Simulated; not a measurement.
La started on a Hf site next to an O vacancy in orthorhombic Pca2_1 HfO2, 95 atoms, charge +2

These are results of DFT, PBEsol, PAW, plane waves, not measurements.

Command:

```sh
dft run in.yaml --threads 8 --pin off --max-ram 118750MiB --runs-dir r --events-out ev --progress --plain --backend cuda --devices 0, --max-vram 170GiB
```

The input less its lattice and atoms (starting moments on atoms near the defect: 1 μB in all):

```yaml
crystal:
  symmetry: { detect: false }
kpoints:
  mp_grid: { grid: [1, 1, 1], shift: [0.25, 0.25, 0.25] }
hamiltonian:
  xc: pbesol
total_charge: 2
magnetization:
  spin_polarized: true
scf:
  occupations: { method: fermi_dirac, width: 0.01 }
relax:
  f_tol: 0.03
  max_steps: 80
  escape_saddle: false
  adjacent_minimum: "off"
output:
  forces: true
  eigenvalues: true
  populations: true
  charged_corrections: { epsilon: 28 }
```

Start:

```xyz
95
Lattice="10.4566 0.0000 0.0000 0.0000 10.0346 0.0000 0.0000 0.0000 10.0831" Properties=species:S:1:pos:R:3 pbc="T T T"
Hf    0.1647    1.3204    1.2596
Hf    0.1485    1.3337    6.2668
Hf    0.1785    6.3666    1.2350
Hf    0.1433    6.4240    6.3307
Hf    5.3882    1.3288    1.2402
Hf    5.3883    1.3654    6.2679
Hf    5.3851    6.3286    1.2657
Hf    5.0504    3.6897    3.7499
Hf    5.0413    3.6870    8.7981
Hf    5.0599    8.7047    3.7232
Hf    5.0795    8.6994    8.8260
Hf   10.3017    3.6880    3.8073
Hf   10.2996    3.6443    8.8053
Hf   10.2835    8.6988    3.7663
Hf   10.2777    8.7036    8.8208
Hf    2.7968    3.6943    1.2528
Hf    2.8182    3.6724    6.3293
Hf    2.8199    8.6608    1.2629
Hf    2.7666    8.7021    6.2851
Hf    8.0296    3.6712    1.2367
Hf    7.9824    3.6680    6.2708
Hf    8.0421    8.7185    1.2480
Hf    8.0048    8.6694    6.2623
Hf    2.4376    1.3236    3.7246
Hf    2.4142    1.3806    8.7934
Hf    2.4129    6.3429    3.7568
Hf    2.4236    6.3535    8.8014
Hf    7.6744    1.3168    3.8038
Hf    7.6919    1.3270    8.7881
Hf    7.6438    6.3174    3.7563
Hf    7.7110    6.3597    8.7890
La    5.4164    6.3300    6.2729
O     1.9392    0.3773    0.5475
O     1.8847    0.3578    5.5798
O     1.8990    5.3588    0.5303
O     1.9286    5.3463    5.5955
O     7.1521    0.3880    0.5225
O     7.1540    0.3442    5.5968
O     7.1355    5.3738    0.5697
O     7.1627    5.4002    5.5810
O     3.3101    4.6288    3.0632
O     3.3021    4.6854    8.1099
O     3.2920    9.6737    3.0769
O     3.3065    9.6811    8.1300
O     8.5374    4.6544    3.0628
O     8.5596    4.6726    8.1098
O     8.5319    9.6548    3.0772
O     8.5186    9.6804    8.1155
O     4.5648    4.6744    0.5726
O     4.5427    9.6456    0.5467
O     4.5498    9.6552    5.5854
O     9.7254    4.6408    0.5896
O     9.7764    4.6803    5.5777
O     9.7879    9.6717    0.5557
O     9.7635    9.6885    5.6214
O     0.6888    0.3580    3.0754
O     0.6708    0.3367    8.1183
O     0.6978    5.3490    3.0598
O     0.6584    5.3849    8.1270
O     5.9637    0.3579    3.0664
O     5.9135    0.3702    8.1175
O     5.9357    5.3948    3.0580
O     5.9194    5.3914    8.1201
O     3.9950    2.3137    2.5201
O     4.0108    2.3049    7.5651
O     4.0045    7.3389    2.5494
O     3.9828    7.3607    7.5414
O     9.2494    2.3228    2.4892
O     9.2816    2.3082    7.5057
O     9.2484    7.3057    2.5198
O     9.2281    7.2982    7.5699
O     1.3813    2.7138    2.5441
O     1.3860    2.6846    7.5790
O     1.4229    7.7001    2.5067
O     1.3788    7.7191    7.5650
O     6.6059    2.6865    2.5150
O     6.6037    2.7248    7.5777
O     6.5923    7.7220    2.5561
O     6.6532    7.7067    7.5814
O     1.2077    2.7061    5.0255
O     1.2340    2.7337    0.0016
O     1.2114    7.7439    5.0386
O     1.1861    7.7298   10.0691
O     6.4597    2.7398    5.0380
O     6.4287    2.7194    0.0133
O     6.4358    7.7027    5.0176
O     6.4593    7.7299   10.0695
O     3.8347    2.3272    5.0388
O     3.8244    2.3284    0.0354
O     3.8300    7.3206    5.0106
O     3.8465    7.3122   10.0700
O     9.0841    2.3054    5.0004
O     9.0965    2.3038   10.0814
O     9.0823    7.3496    5.0187
O     9.0812    7.3303   10.0425
```

Steps:

| step | energy less the first (eV) | largest force component (eV/Å) |
| --- | --- | --- |
| start | 0.000 | 4.323 |
| 1 | -3.557 | 1.022 |
| 2 | -4.284 | 0.250 |
| 3 | -4.338 | 0.285 |
| 4 | -4.359 | 0.059 |
| 5 | -4.360 | 0.027 |

End:

```
Hf La O
1.0
    10.45658    0.00000    0.00000
     0.00000   10.03455    0.00000
     0.00000    0.00000   10.08314
Hf La O
31 1 63
Direct
  0.01575 0.13177 0.12533
  0.01034 0.12905 0.62408
  0.01744 0.63477 0.12269
  0.01699 0.63516 0.62348
  0.51752 0.12837 0.12007
  0.51548 0.13817 0.62495
  0.51634 0.63393 0.12318
  0.48873 0.35493 0.35446
  0.48366 0.36103 0.87994
  0.48378 0.86670 0.37307
  0.48595 0.86548 0.87306
  0.98335 0.36573 0.37320
  0.98200 0.36547 0.87609
  0.98255 0.86428 0.37280
  0.98200 0.86436 0.87328
  0.26361 0.36579 0.12545
  0.24629 0.35975 0.63443
  0.26722 0.86443 0.12209
  0.26327 0.87021 0.62320
  0.76983 0.36595 0.12389
  0.77057 0.36510 0.62472
  0.76609 0.86407 0.12312
  0.76240 0.86308 0.62208
  0.23326 0.13407 0.37639
  0.23183 0.13059 0.87775
  0.23370 0.63643 0.36899
  0.23444 0.63645 0.87083
  0.73412 0.13164 0.37505
  0.73394 0.13403 0.87272
  0.73437 0.63546 0.37304
  0.73453 0.63384 0.87646
  0.50225 0.61409 0.62365
  0.18252 0.03353 0.05513
  0.18377 0.04153 0.55654
  0.18504 0.53372 0.04999
  0.20316 0.53671 0.55199
  0.68366 0.03294 0.05175
  0.68325 0.04014 0.55724
  0.68754 0.53822 0.06657
  0.69513 0.53074 0.55083
  0.32037 0.46484 0.30606
  0.33253 0.47523 0.78422
  0.31505 0.96683 0.30065
  0.31820 0.96927 0.80346
  0.81677 0.46324 0.30532
  0.82028 0.46492 0.80492
  0.81592 0.96427 0.30415
  0.81563 0.96374 0.80434
  0.43523 0.45862 0.06218
  0.43301 0.96269 0.05200
  0.42827 0.97779 0.54710
  0.93516 0.46475 0.05408
  0.94243 0.46187 0.55610
  0.93409 0.96309 0.05516
  0.93156 0.96224 0.55281
  0.06781 0.03638 0.30790
  0.06589 0.03176 0.80333
  0.06825 0.53453 0.30248
  0.07596 0.52745 0.79703
  0.56667 0.03654 0.30242
  0.56512 0.03823 0.80313
  0.56002 0.53760 0.31855
  0.57217 0.53035 0.83093
  0.38137 0.22267 0.24715
  0.37669 0.23074 0.74919
  0.38259 0.73017 0.24729
  0.37380 0.74217 0.75317
  0.88309 0.22865 0.25024
  0.88197 0.22791 0.75101
  0.88297 0.72888 0.24870
  0.88339 0.72773 0.74785
  0.13391 0.26990 0.25348
  0.12656 0.26489 0.75567
  0.13152 0.77167 0.24704
  0.13029 0.76986 0.74799
  0.63409 0.26769 0.24561
  0.63127 0.27419 0.74864
  0.63150 0.76855 0.24729
  0.63333 0.76931 0.75224
  0.11130 0.26766 0.50261
  0.11599 0.26940 0.00319
  0.11467 0.76842 0.49837
  0.11905 0.76852 0.99675
  0.61187 0.27619 0.49770
  0.61891 0.26782 0.99965
  0.62188 0.77853 0.49457
  0.61825 0.77004 0.00013
  0.36815 0.26698 0.50144
  0.36525 0.22952 0.00019
  0.35827 0.74482 0.49170
  0.37006 0.72633 0.99900
  0.86513 0.22974 0.49961
  0.86769 0.22841 0.99988
  0.86796 0.72765 0.49875
  0.86906 0.72896 0.99986
```

Self-consistency was reached.

Time: 12 s of wall time on one NVIDIA GB200 with 8 processor threads, on a host shared with other runs; peak host memory 2.3 GiB.

Question: How much energy did the relaxation gain, and which atom moved most?

Answer: 4.36 eV in 5 steps, from a start with small random displacements; atom 88 (O) moved 0.35 Å, the median atom 0.05 Å (drift of the whole cell removed).

The moment started at 1 μB and ended at 1.0 μB; no other spin state is shown. The one k point has no symmetry partners, which can distort the end along one axis.
